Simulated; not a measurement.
**Infrared modes and screening in La₂O₃ (A-La2O3 sites, P-3m1)**

Perturbation theory with PBEsol in a PAW code on the PBEsol cell, ground state and force constants on a 6×6×4 mesh. Spin-unpolarised throughout; all numbers are computed.

Space group P-3m1 (No. 164), trigonal; a = 3.906 Å, c = 6.041 Å in the conventional setting, 15.96 Å³ an atom. La is surrounded by 7 O at 2.35–2.70 Å; O is surrounded by 4 La at 2.35–2.42 Å; O is surrounded by 6 La at 2.70 Å.

```
La O
1.0
     3.90600    0.00000    0.00000
    -1.95300    3.38270    0.00000
     0.00000    0.00000    6.04095
La O
2 3
Direct
  0.66667 0.33333 0.75462
  0.33333 0.66667 0.24538
  0.66667 0.33333 0.35401
  0.33333 0.66667 0.64599
  0.00000 0.00000 0.00000
```

Optical modes without the longitudinal term:
```csv
ω (cm⁻¹),degeneracy,"IR intensity, summed over the level ((D/Å)²/amu)"
104,2,0.00
187,2,47.66
192,1,0.00
193,1,30.64
362,2,32.76
390,1,0.00
396,2,0.00
438,1,2.88
```

All optical modes at Γ are real, from 104 to 438 cm⁻¹ without the longitudinal term; this says nothing of other wave vectors. With the long-range field the highest mode reaches 551 cm⁻¹. Of the real levels 4 are infrared active, the strongest at 187 cm⁻¹.

The electronic dielectric tensor ε∞ is 4.91 along x and y, 4.84 along z. With the ions relaxed, ε⁰ is 26.4 along x and y, 27.1 along z. Born charges, averaged over directions: La +4.10, O -2.76 to -2.68 e. The program notes that the ground state's band table doesn't vouch for all the bands that the response reads.

For comparison, on the r2SCAN cell the mean ε∞ is 4.45 with r2SCAN (ground state on 6×6×4; least gap 4.23 eV).

The runs are scalar-relativistic, without spin-orbit coupling.

Run times: 7 timed runs behind this took 4.9 to 26 s of wall time each (median 11 s), on 2 threads of AMD EPYC 7R13 (Zen 3), plus one NVIDIA H100 GPU for 2 of the runs. For example: PBE band structure, 4.9 s on 2 threads; PBEsol relaxation, 10 s on 2 threads; r2SCAN relaxation, 18 s on 2 threads; PBE relaxation, 26 s on 2 threads. Each time covers all that its run computed. The hosts were shared with other jobs. The program was a development build.
